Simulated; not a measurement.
# 7 guesses for Ca₂AlO and where they end

All numbers below come from DFT PBE, scalar-relativistic, plane waves, PAW. Settings: cutoff 420 eV, Γ-centred meshes spaced at most about 0.3 Å⁻¹, and about 0.25 Å⁻¹ or finer for metals (2π included), Gaussian smearing. No spin polarisation in the final relaxations.

Each guess was relaxed in cell and atoms at zero pressure, within the symmetry of its start. All energies are static (0 K, no zero-point motion). Coordination counts Al or Ca atoms around O (for each partner element, those within 1.25 times its shortest distance or 1.15 times the sum of covalent radii, where it is the nearest in units of that sum or under 1.3; a plus sign parts groups by distance over the sum of covalent radii; the shortest distance is added where it exceeds 1.18 times the sum of covalent radii).

| guess | made from | start group | V start (Å³/atom) | end group | V end (Å³/atom) | coordination at the end | gap on mesh (eV) | E over the lowest end (meV/atom) |
| --- | --- | --- | --- | --- | --- | --- | --- | --- |
| 1 | Na2LiN type | P6/mmm | 17.0 | P6/mmm | 22.2 | O 2+6 | 0 | 610 |
| 2 | NaVSe2 type | R-3m | 16.6 | R-3m | 20.5 | O 6 | 0 | 0 |
| 3 | ZnSnAs2 type | P-4m2 | 20.3 | ? | ? | ? | ? | ? |
| 4 | random cell | P3m1 | 18.1 | P3m1 | 23.8 | O 2 | 0 | 574 |
| 5 | ZrAl2Zn type | P4/mmm | 19.4 | P4/mmm | 21.2 | O 8 from 3.0 Å | 0 | 868 |
| 6 | random cell | P4/mmm | 19.0 | P4/mmm | 26.8 | O 4 | 0 | 1213 |
| 7 | Er2GaCu type | P4/mmm | 19.5 | P4/mmm | 18.2 | O 8 | 0 | 186 |

Guess 3 as it starts:

```
Ca Al O
1.0
     3.87376    0.00000    0.00000
     0.00000    3.87376    0.00000
     0.00000    0.00000    5.42437
Ca Al O
2 1 1
Direct
  0.00000 0.50000 0.22494
  0.50000 0.00000 0.77506
  0.00000 0.00000 0.00000
  0.50000 0.50000 0.50000
```

Problem. Fill in the missing row: what does this guess relax into, and where does it rank?

Solution. It ends in space group P-4m2 (No. 115), with a = 3.550 Å, c = 8.029 Å, 25.3 Å³/atom and no gap. It lies 206 meV/atom over the lowest end, above guess 7 and below guess 4. Counting Al or Ca atoms around O, this end has O 4 and the lowest (guess 2) has O 6.

```
Ca Al O
1.0
     3.54977    0.00000    0.00000
     0.00000    3.54977    0.00000
     0.00000    0.00000    8.02882
Ca Al O
2 1 1
Direct
  0.00000 0.50000 0.32915
  0.50000 0.00000 0.67085
  0.00000 0.00000 0.00000
  0.50000 0.50000 0.50000
```

The zero of energy is the elements' standard structures at the same level (O₂ as a molecule); no fitted shifts are applied.

Problem. Is the lowest end bound against the elements?

Solution. Yes: its formation energy is −1.40 eV/atom. Whether it is stable depends on the other phases of the system, which aren't compared here.

In R-3m, P4/mmm at 18.2 Å³/atom, P-4m2, P3m1, P6/mmm and others an odd number of electrons in the primitive cell allows no gap without spin; a larger cell or a magnetic state could open one. Cells relaxed within their symmetry can be saddle points. A lower structure may well exist outside this small set. Some types were kept out of the candidates beforehand, so the set may lack a known form.

Timing: 7 of the runs behind this (PBE cell relaxation; inputs of 4 atoms) took 82 s to 6.4 min of wall time each (median 2 min), on one thread of Intel Xeon at 2.5 GHz (Skylake/Cascade Lake). Launch command: `dft run input.yaml --threads 1 --pin off --max-ram 2560MiB --backend cpu --events-out ev --progress --plain --runs-dir out`. The hosts were shared with other jobs. The program was a development build.
